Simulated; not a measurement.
# Charge transition levels of O started in the widest void in rocksalt YN

Supercell of 65 atoms (a = 9.713 Å, b = 9.713 Å, c = 9.713 Å, α = 90.00°, β = 90.00°, γ = 90.00°), the single k point (¼, ¼, ¼) without its symmetry partners, the program with PAW and plane waves, without spin–orbit coupling. Each charge state was relaxed with PBEsol; other functionals are single points on PBEsol atoms; where several starts ran, each row takes the lowest. The valence top and gap of the host come from its small cell on a dense mesh, with the band extrema sought between the mesh points, lined up by the mean potential. Energies hold the monopole and alignment terms (assumed dielectric constant 20) and put the Fermi level at the host's valence top.

PBEsol (host gap 0.07 eV):

| charge | energy less that of q = +1 (eV) | moment (μB) | nearest atoms to the placed atom or the middle of the vacant sites (Å) |
| --- | --- | --- | --- |
| +1* | 0.000 | 1.0 | N 1.41, Y 2.13, Y 2.16, Y 2.16, N 2.68, N 2.69 |
| 0 | -0.556 | 0 (no spin) | N 1.44, Y 2.12, Y 2.14, Y 2.14, N 2.68, N 2.68 |
| −1 | 0.546 | 1.0 | Y 2.10, Y 2.11, Y 2.11, N 2.16, Y 2.27, N 2.46 |

**Question.** Where do the PBEsol transition levels lie? A level (q/q′) is [E(q′) − E(q)]/(q − q′).

**Answer.** Among the charges computed, from the valence top: (+1/0) at -0.56 eV (with a starred state), below the gap; (0/−1) at 1.10 eV, above the gap.

HSE06 (host gap 1.05 eV):

```csv
charge,energy less that of q = 0 (eV),moment (μB),nearest atoms to the placed atom or the middle of the vacant sites (Å)
0,0.000,0 (no spin),"N 1.44, Y 2.12, Y 2.14, Y 2.14, N 2.68, N 2.68"
−1,1.924,1.0,"Y 2.09, Y 2.11, Y 2.11, N 2.17, Y 2.26, N 2.46"
```

**Question.** Where do the HSE06 transition levels lie? A level (q/q′) is [E(q′) − E(q)]/(q − q′).

**Answer.** Among the charges computed, from the valence top: (0/−1) at 1.92 eV, above the gap.

r²SCAN (host gap 0.54 eV):

| charge | energy less that of q = +1 (eV) | moment (μB) | nearest atoms to the placed atom or the middle of the vacant sites (Å) |
| --- | --- | --- | --- |
| +1* | 0.000 | 1.0 | N 1.41, Y 2.13, Y 2.16, Y 2.16, N 2.68, N 2.69 |
| 0 | -0.514 | 0 (no spin) | N 1.44, Y 2.12, Y 2.14, Y 2.14, N 2.68, N 2.68 |
| −1 | 0.700 | 1.0 | Y 2.09, Y 2.11, Y 2.11, N 2.17, Y 2.26, N 2.46 |

**Question.** Where do the r²SCAN transition levels lie? A level (q/q′) is [E(q′) − E(q)]/(q − q′).

**Answer.** Among the charges computed, from the valence top: (+1/0) at -0.51 eV (with a starred state), below the gap; (0/−1) at 1.21 eV, above the gap.

**Question.** By HSE06 the formation energies against the elements at the valence top are 0.35 eV (q = 0), 2.28 eV (q = −1). Which of these states is stable with the Fermi level 0.79 eV above the valence top?

**Answer.** E(q) + q·E_F gives 0.35 eV (q = 0), 1.49 eV (q = −1), so q = 0 (charges beyond the list could lie lower).

* the charge sits partly or wholly in a band of the host, so this cell can't place a level with this state, and a match or miss with it says little.

A level within a few tenths of an eV of an edge may be shallow, or near the edge only because that functional's gap is too small. A cell of this size at one k point can't place a shallow carrier.

Semilocal functionals tend to spread a hole or an electron that a hybrid traps, and a hybrid on PBEsol atoms lacks the distortion that traps it.

Each state relaxed from few starts and may have missed a lower structure; the structure can change with the charge, also beyond the atoms listed.

PBEsol closes or nearly closes the host's gap, so its charge states and levels have no sound basis.

By PBEsol the host's top filled band at this k point lies 0.52 eV below the valence top and its lowest empty band 0.96 eV above the conduction edge. By r²SCAN the host's top filled band at this k point lies 0.52 eV below the valence top and its lowest empty band 0.90 eV above the conduction edge. A charge in those bands shifts the levels by as much, and the point-charge term doesn't apply to it.

A level outside the gap means that one of its two charge states isn't stable for a Fermi level in the gap, in this cell.

In the neutral state the added oxygen doesn't sit as an isolated interstitial ion but bonds to a lattice nitrogen at 1.44 Å, about the length of an N–O single bond. Counting electrons explains this: a neutral O atom joined to a nitride ion gives an NO³⁻ unit, isoelectronic with peroxide, with its π* orbitals filled and σ* empty.

An extra electron should therefore enter the N–O σ* orbital. The stretch to 2.16–2.17 Å and the moment of 1.0 μB fit this picture, suggesting a weak three-electron bond rather than an intact N–O pair. The cost of occupying this antibonding orbital probably explains why the neutral state is favoured over −1 at the Fermi level considered with HSE06.

This doesn't establish that the interstitial is electrically inactive in n-type YN. A second electron would fill σ* and leave separate oxide and nitride ions, so the uncomputed −2 state could gain enough from Y–O bonding and lattice relaxation to bypass −1 altogether.

Wall-clock times, where recorded: PBEsol single point (5 runs, 2 to 64 atoms), 1.5 to 24 s each on 7 to 8 threads, plus one NVIDIA GB300 GPU for 2 of the runs; r2SCAN single point (8 runs, 2 to 65 atoms), 1 to 44 s each on 7 to 8 threads, plus one NVIDIA GB200 or GB300 GPU for 5 of the runs; PBEsol relaxation (3 runs, 65 atoms), 7.9 to 21 s each on one NVIDIA GB200 or GB300 GPU, with 8 threads; HSE06 single point (7 runs, 2 to 65 atoms), 3.9 s to 6.4 min each on 7 to 8 threads, plus one NVIDIA GB200 or GB300 GPU for 4 of the runs. They ran on 7 to 8 threads of Arm Neoverse V2 (where recorded), plus one NVIDIA GB200 or GB300 GPU for 14 of the runs. The times give a sense of scale, and aren't a controlled comparison. Some machines were shared, and the program was a development build.
